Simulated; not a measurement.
**Charge transition levels of Ga started in the widest void in zincblende GaAs**

Supercell of 65 atoms (a = 11.320 Å, b = 11.320 Å, c = 11.320 Å, α = 90.00°, β = 90.00°, γ = 90.00°), the single k point (¼, ¼, ¼) without its symmetry partners, the program with PAW and plane waves, without spin–orbit coupling. Each charge state was relaxed with PBEsol; where several starts ran, each row takes the lowest. The valence top and gap of the host come from its small cell on a dense mesh, with the band extrema sought between the mesh points, lined up by the mean potential. Energies hold the monopole and alignment terms (assumed dielectric constant 12.9) and put the Fermi level at the host's valence top.

PBEsol (host gap 0.42 eV):

```
charge  energy less that of q = +3 (eV)  moment (μB)  nearest atoms to the placed atom or the middle of the vacant sites (Å)
    +3                            0.000          0.0                                      As 2.50, As 2.50, As 2.50, As 2.51
    +2                           -0.430          1.0                                      As 2.52, As 2.52, As 2.52, As 2.56
    +1                           -0.605  0 (no spin)                                      As 2.55, As 2.55, As 2.55, As 2.62
    0*                            0.372          0.7                                      As 2.55, As 2.55, As 2.55, As 2.61
   −1*                            1.563  0 (no spin)                                      As 2.55, As 2.55, As 2.55, As 2.60
```

Q: Where do the PBEsol transition levels lie? A level (q/q′) is [E(q′) − E(q)]/(q − q′).

A: Among the charges computed, from the valence top: (+3/+2) at -0.43 eV, below the gap; (+2/+1) at -0.18 eV, below the gap; (+1/0) at 0.98 eV (with a starred state), above the gap; (0/−1) at 1.19 eV (with a starred state), above the gap.

* the charge sits partly or wholly in a band of the host, so this cell can't place a level with this state, and a match or miss with it says little.

A level within a few tenths of an eV of an edge may be shallow, or near the edge only because that functional's gap is too small. A cell of this size at one k point can't place a shallow carrier.

Each state relaxed from few starts and may have missed a lower structure; the structure can change with the charge, also beyond the atoms listed.

By PBEsol the host's top filled band at this k point lies 0.24 eV below the valence top and its lowest empty band 0.61 eV above the conduction edge. A charge in those bands shifts the levels by as much, and the point-charge term doesn't apply to it.

A level outside the gap means that one of its two charge states isn't stable for a Fermi level in the gap, in this cell.

Among the charge states computed, +1 is tentatively the preferred one for a Fermi level in the gap, which fits the donor character expected of interstitial Ga. A neutral Ga atom brings two 4s electrons and one 4p electron. Giving up the p electron leaves a filled s-like shell, whereas going on to +3 empties that shell too.

The geometry fits this picture: from +3 to +1 the shortest Ga–As distances grow from 2.50 to 2.55 Å, and the fourth listed contact stretches further, to 2.62 Å, where it is at most a weak bond. The added electrons probably enter a Ga 4s state that is antibonding with the neighbouring As orbitals, while the weaker electrostatic attraction between a less positive Ga and As would act in the same direction.

The host gap of 0.42 eV is far below experiment, as expected of a semilocal functional. If a better functional lowered the valence top, +2 or +3 could become stable in p-type material, so the results don't rule out deep donor levels there.

Timing: 8 of the runs behind this (inputs of 2 to 65 atoms) took 1.6 to 16 s of wall time each (median 6.5 s), on 2 to 8 threads of Arm Neoverse V2 (where recorded), plus one NVIDIA GB200 or GB300 GPU for 6 of the runs. For example: PBEsol single point (3 runs, 2 to 4 atoms), 1.6 to 8.4 s each on 2 to 8 threads, plus one NVIDIA GB300 GPU for one of the runs; PBEsol relaxation (4 runs, 65 atoms), 4.6 to 7.2 s each on one NVIDIA GB200 GPU, with 8 threads. Launch command of the longest: `dft run in.yaml --threads 8 --pin off --max-ram 118750MiB --runs-dir r --events-out ev --progress --plain --backend cuda --devices 0,`. The times give a sense of scale, and aren't a controlled comparison. Some machines were shared, so the times are rough. The program was a development build.
